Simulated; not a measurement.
Charge transition levels of Bi started on a Si site next to a Si vacancy in α-quartz SiO2

Supercell of 71 atoms (a = 9.902 Å, b = 9.902 Å, c = 10.886 Å, α = 90.00°, β = 90.00°, γ = 120.00°), the single k point (¼, ¼, ¼) without its symmetry partners, the program with PAW and plane waves, without spin–orbit coupling. Each charge state was relaxed with PBEsol; other functionals are single points on PBEsol atoms; where several starts ran, each row takes the lowest. The valence top and gap of the host come from its small cell on a dense mesh, with the band extrema sought between the mesh points, lined up by the mean potential. Energies hold the monopole and alignment terms (assumed dielectric constant 4.5) and put the Fermi level at the host's valence top.

HSE06 (host gap 7.67 eV):

| charge | energy less that of q = 0 (eV) | moment (μB) | nearest atoms to the placed atom or the middle of the vacant sites (Å) |
| --- | --- | --- | --- |
| 0 | 0.000 | 3.0 | O 2.06, O 2.07, O 2.10, O 2.78 |
| −2 | 6.558 | 1.0 | O 2.10, O 2.27, O 2.32, O 2.34 |

Question: Where do the HSE06 transition levels lie? A level (q/q′) is [E(q′) − E(q)]/(q − q′).

Answer: Among the charges computed, from the valence top: (0/−2) at 3.28 eV, across charges that are missing here (it is a level only if those are never the lowest).

r²SCAN (host gap 6.49 eV):

| charge | energy less that of q = 0 (eV) | moment (μB) | nearest atoms to the placed atom or the middle of the vacant sites (Å) |
| --- | --- | --- | --- |
| 0 | 0.000 | 3.0 | O 2.06, O 2.07, O 2.10, O 2.78 |
| −2 | 4.984 | 1.0 | O 2.10, O 2.27, O 2.32, O 2.34 |

Question: Where do the r²SCAN transition levels lie? A level (q/q′) is [E(q′) − E(q)]/(q − q′).

Answer: Among the charges computed, from the valence top: (0/−2) at 2.49 eV, across charges that are missing here (it is a level only if those are never the lowest).

PBEsol (host gap 5.72 eV):

```csv
charge,energy less that of q = 0 (eV),moment (μB),nearest atoms to the placed atom or the middle of the vacant sites (Å)
0,0.000,3.0,"O 2.06, O 2.07, O 2.10, O 2.78"
−2,4.352,1.0,"O 2.10, O 2.27, O 2.32, O 2.34"
```

Question: Where do the PBEsol transition levels lie? A level (q/q′) is [E(q′) − E(q)]/(q − q′).

Answer: Among the charges computed, from the valence top: (0/−2) at 2.18 eV, across charges that are missing here (it is a level only if those are never the lowest).

Each state relaxed from few starts and may have missed a lower structure; the structure can change with the charge, also beyond the atoms listed.

The alignment term reaches 0.32 eV here, and the levels are uncertain by a good part of that.

With all three functionals, the doubly negative state drops below the neutral one somewhat below midgap, so of these two charges the defect takes up electrons when the Fermi level is higher. This acceptor character follows from the electron count: removing two Si atoms leaves the surrounding oxygens short of electrons, and a single Bi cannot make up the deficit. The fall in moment from 3.0 to 1.0 μB fits two added electrons filling two of three singly occupied orbitals, probably O 2p in character with some Bi admixture. At the same time the fourth listed oxygen moves in from 2.78 to 2.34 Å, which suggests that the more negative oxygens bind Bi more evenly.

The level's height above the valence top grows with the host gap, probably because exact exchange in HSE06 lowers the occupied O 2p band and raises the empty defect states. Even the HSE06 gap is smaller than quartz's measured one, as expected for a standard exchange fraction in a weakly screening oxide. The total moments alone don't establish the oxidation state of Bi.

Wall time of the runs, where recorded: PBEsol single point (5 runs, 2 to 72 atoms), 1.5 to 27 s each on 7 to 8 threads, plus one NVIDIA GB300 GPU for 3 of the runs; r2SCAN single point (7 runs, 2 to 72 atoms), 1.6 to 37 s each on 2 to 8 threads, plus one NVIDIA GB200 or GB300 GPU for 4 of the runs; PBEsol relaxation (2 runs, 71 atoms), 16 to 24 s each on one NVIDIA GB200 GPU, with 8 threads; HSE06 single point (7 runs, 2 to 72 atoms), 3.9 s to 23 min each on 2 to 8 threads, plus one NVIDIA GB200 or GB300 GPU for 4 of the runs. They ran on 2 to 8 threads of Arm Neoverse V2 (where recorded), plus one NVIDIA GB200 or GB300 GPU for 13 of the runs. Each time covers all that its run computed. Some machines were shared with other jobs. The program was a development build.
